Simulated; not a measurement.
# Settings compared: ZrSiS

Launch command:

```bash
dft run input.yaml --threads 1 --pin off --max-ram 2560MiB --backend cpu --events-out ev --progress --plain --runs-dir out
```

Input:

```yaml
crystal:
  lattice:
    - [3.505655, 0.0, 0.0]
    - [0.0, 3.505655, 0.0]
    - [0.0, 0.0, 8.086996]
  atoms:
    - { symbol: Si, position: [0.0, 0.0, 0.0] }
    - { symbol: Si, position: [0.5, 0.5, 0.0] }
    - { symbol: S, position: [0.5, 0.0, 0.6219] }
    - { symbol: S, position: [0.0, 0.5, 0.3781] }
    - { symbol: Zr, position: [0.5, 0.0, 0.2574] }
    - { symbol: Zr, position: [0.0, 0.5, 0.7426] }
  symmetry: { tolerance: 0.0003 }
kpoints:
  mp_grid: { grid: [5, 5, 3], shift: [0, 0, 0] }
magnetization:
  spin_polarized: false
scf:
  occupations: { method: fermi_dirac, width: 0.0427 }
hamiltonian:
  pseudopotentials: { kind: paw }
  xc: r2scan
basis:
  ecutwfc: 500
output:
  forces: true
  stress: true
  eigenvalues: true
relax:
  max_steps: 40
  cell: {}
```

Origin of the cell: a known structure type with other elements, at an estimated volume, so it need not be a known compound.

Output of this run (shortened):

```
SCF iter   1: F=—  HF=-11487.540055 eV  Δρ=7.44e-3  dr2=5.79e-2  dr2_τ=5.50e-2
SCF iter   2: F=—  HF=-11487.695574 eV  Δρ=4.85e-3  dr2=2.24e-2  dr2_τ=6.45e-4  defer=10
SCF iter   3: F=—  HF=-11487.696789 eV  Δρ=1.13e-3  dr2=2.02e-3  dr2_τ=1.73e-4  defer=10
SCF iter   4: F=—  HF=-11487.696603 eV  Δρ=3.39e-4  dr2=1.76e-4  dr2_τ=1.35e-5  defer=10
SCF iter   5: F=—  HF=-11487.696621 eV  Δρ=1.03e-4  dr2=2.26e-5  dr2_τ=4.10e-7  defer=10
SCF iter   6: F=—  HF=-11487.696624 eV  Δρ=2.29e-5  dr2=2.23e-6  dr2_τ=3.73e-8  defer=10
SCF iter   7: F=—  HF=-11487.696624 eV  Δρ=6.84e-6  dr2=1.34e-7  dr2_τ=2.31e-9  defer=10
SCF iter   8: F=-11487.696624 eV  HF=-11487.696624 eV  Δρ=2.47e-6  dr2=1.19e-8  dr2_τ=1.30e-10
relax step   1: F+E_penalty+E_count = -11487.696624 eV  Δ(F+E_penalty+E_count) = +0.000e0 eV  max|allowed force component| = 1.683e0 eV/Å  Δτ_max = 0.0000 Å  P = +6.447 GPa  Ω = 99.386 Å³  (8 […]
relax step   2: F+E_penalty+E_count = -11487.573212 eV  Δ(F+E_penalty+E_count) = +1.234e-1 eV  max|allowed force component| = 1.525e0 eV/Å  Δτ_max = 0.1739 Å  P = -4.636 GPa  Ω = 106.913 Å³ […]
relax step   3: F+E_penalty+E_count = -11487.890579 eV  Δ(F+E_penalty+E_count) = -1.940e-1 eV  max|allowed force component| = 6.267e-2 eV/Å  Δτ_max = 0.0847 Å  P = +0.367 GPa  Ω = 102.521 Å³ […]
relax step   4: F+E_penalty+E_count = -11487.891355 eV  Δ(F+E_penalty+E_count) = -7.764e-4 eV  max|allowed force component| = 6.321e-2 eV/Å  Δτ_max = 0.0016 Å  P = +0.445 GPa  Ω = 102.458 Å³ […]
relax step   5: F+E_penalty+E_count = -11487.884029 eV  Δ(F+E_penalty+E_count) = +7.327e-3 eV  max|allowed force component| = 1.339e-1 eV/Å  Δτ_max = 0.0169 Å  P = -1.285 GPa  Ω = 103.554 Å³ […]
relax step   6: F+E_penalty+E_count = -11487.896142 eV  Δ(F+E_penalty+E_count) = -4.786e-3 eV  max|allowed force component| = 9.524e-3 eV/Å  Δτ_max = 0.0063 Å  P = -0.018 GPa  Ω = 102.675 Å³ […]
relax step   7: F+E_penalty+E_count = -11487.896193 eV  Δ(F+E_penalty+E_count) = -5.113e-5 eV  max|allowed force component| = 5.351e-3 eV/Å  Δτ_max = 0.0025 Å  P = +0.052 GPa  Ω = 102.589 Å³ […]
relax step   8: F+E_penalty+E_count = -11487.896198 eV  Δ(F+E_penalty+E_count) = -5.006e-6 eV  max|allowed force component| = 1.614e-4 eV/Å  Δτ_max = 0.0010 Å  P = +0.000 GPa  Ω = 102.640 Å³ […]
relax step   9: F+E_penalty+E_count = -11487.897176 eV  Δ(F+E_penalty+E_count) = -9.786e-4 eV  max|allowed force component| = 1.648e-4 eV/Å  Δτ_max = 0.0000 Å  P = +0.004 GPa  Ω = 102.640 Å³  stress off target by 4.65e-3 GPa […]
SCF 9 converged in 5 iterations: F = -11487.897176 eV  dr2 = 9.69e-12
basis re-selected at this cell: Δ(F+E_penalty+E_count) = -9.786e-4 eV, ΔP = +0.003 GPa vs the last step (what re-selecting the basis moved, of the pressure what is left beyond the Pulay corre […]
SCF converged after 5 iterations
Free energy (F): -11487.897176 eV
Harris-Foulkes:  -11487.897176 eV  (|F-HF|=1.64e-11)
Internal energy: -11487.883378 eV  (E = F + TS)
E sigma→0 (E₀):  -11487.890277 eV
Entropy (-TS):   -0.013798 eV (-2.300 meV/atom)
Fermi energy:    12.775055 eV
--- Per-component energies (eV) ---
  E_band       = -162.653240
  E_kinetic    = 966.757386
  E_local      = -1606.545572  (includes V_loc(G=0)·N_el)
  E_nonlocal   = 262.284713
  E_hartree    = 535.599312
  E_xc         = -603.606726
  E_vxc        = -717.775284  (∫ρ·V_xc dr)
  E_paw        = -8199.045762  (= ΣΔE_a)
  E_vpaw       = -175.749797  (= ΣTr[D̂ρ^β])
  E_aug_tail   = 0.000030  (compensation charges beyond the density's cutoff)
  E_vtau       = 37.176626  (kinetic-family band-sum trace: ∫τ·v_τ [+ j·A + Jᵃ·Aᵃ] dr)
  E_ewald      = -2842.624877
  E_core_change = -0.701883  (= ΣΔE_core)
  E_smearing   = -0.013798  (= −TS)
  Σ components = -11487.897176   (vs F -11487.897176, Δ=0.00e0)
--- Forces (eV/Å), atoms counted from 1 ---
  atom   1  Si     0.000000     0.000000     0.000000
  atom   2  Si     0.000000     0.000000     0.000000
  atom   3  S      0.000000     0.000000     0.000165
  atom   4  S      0.000000     0.000000    -0.000165
  atom   5  Zr     0.000000     0.000000    -0.000150
  atom   6  Zr     0.000000     0.000000     0.000150
  max |Σ_I F_I| component: 1.08e-19 eV/Å
--- Stress (GPa, compression-positive) ---
        0.003190       0.000000       0.000000
        0.000000       0.003190       0.000000
        0.000000       0.000000       0.004652
  P = ⅓ Tr σ = 0.0037 GPa (0.037 kbar)
--- Relaxed structure (8 steps of the walk, 6 accepted, 1 SCFs on fresh bases) ---
  F+E_penalty+E_count = -11487.897176 eV   max|allowed force component| = 1.648e-4 eV/Å   (the final SCF, on the basis selected at the relaxed cell)
  cell:  # Å, volume = 102.6395 Å³
    - [3.555626, 0.0, 0.0]
    - [0.0, 3.555626, 0.0]
    - [0.0, 0.0, 8.118626]
  atoms:
    - { symbol: Si, position: [0.0, 0.0, 0.0] }
    - { symbol: Si, position: [0.5, 0.5, 0.0] }
    - { symbol: S, position: [0.5, 0.0, 0.621607] }
    - { symbol: S, position: [0.0, 0.5, 0.378393] }
    - { symbol: Zr, position: [0.5, 0.0, 0.268959] }
    - { symbol: Zr, position: [0.0, 0.5, 0.731041] }
```

The same input was run again with these changes:

1. `scf.mixing.preconditioner` default → none; `scf.convergence.dr2_threshold` default → 1.0e-11
2. `hamiltonian.hubbard` default → { sites: [{ species: Zr, l: d, u_eff: 1.0 }], double_counting: amf }; `scf.lower_state_search` default → standard
3. `scf.convergence.dr2_threshold` default → 1.0e-11
4. `hamiltonian.hubbard` default → { sites: [{ species: Zr, l: d, u_eff: 2.0 }], double_counting: fll }

```json
{"run": "base", "end": "converged", "SCF iterations": "59", "volume (Å³/atom)": "17.11", "max force component (eV/Å)": "0.000", "moment (μB)": "–", "ΔE(σ→0) (meV/atom)": "0"}
{"run": "1", "end": "converged", "SCF iterations": "92", "volume (Å³/atom)": "17.11", "max force component (eV/Å)": "0.000", "moment (μB)": "–", "ΔE(σ→0) (meV/atom)": "0.00"}
{"run": "2", "end": "converged", "SCF iterations": "66", "volume (Å³/atom)": "17.11", "max force component (eV/Å)": "0.001", "moment (μB)": "–", "ΔE(σ→0) (meV/atom)": "–"}
{"run": "3", "end": "converged", "SCF iterations": "80", "volume (Å³/atom)": "17.11", "max force component (eV/Å)": "0.000", "moment (μB)": "–", "ΔE(σ→0) (meV/atom)": "0.00"}
{"run": "4", "end": "converged", "SCF iterations": "54", "volume (Å³/atom)": "17.35", "max force component (eV/Å)": "0.003", "moment (μB)": "–", "ΔE(σ→0) (meV/atom)": "–"}
```

Energies are compared only where functional, datasets, charge and starting cell are the same.

Caveats of the base run: no moments, though an odd count or open d shells may carry them; the k mesh is coarse if the cell is a metal; the relaxation held the start's symmetry, so the end may be a saddle point.

Run 2: the end state was compared with a single point and may differ.

The base run ran for 51 s on 1 thread of Intel(R) Xeon(R) Platinum 8375C CPU @ 2.90GHz (Ice Lake) (shared host), peak memory 0.64 GiB, from the program's own first density.
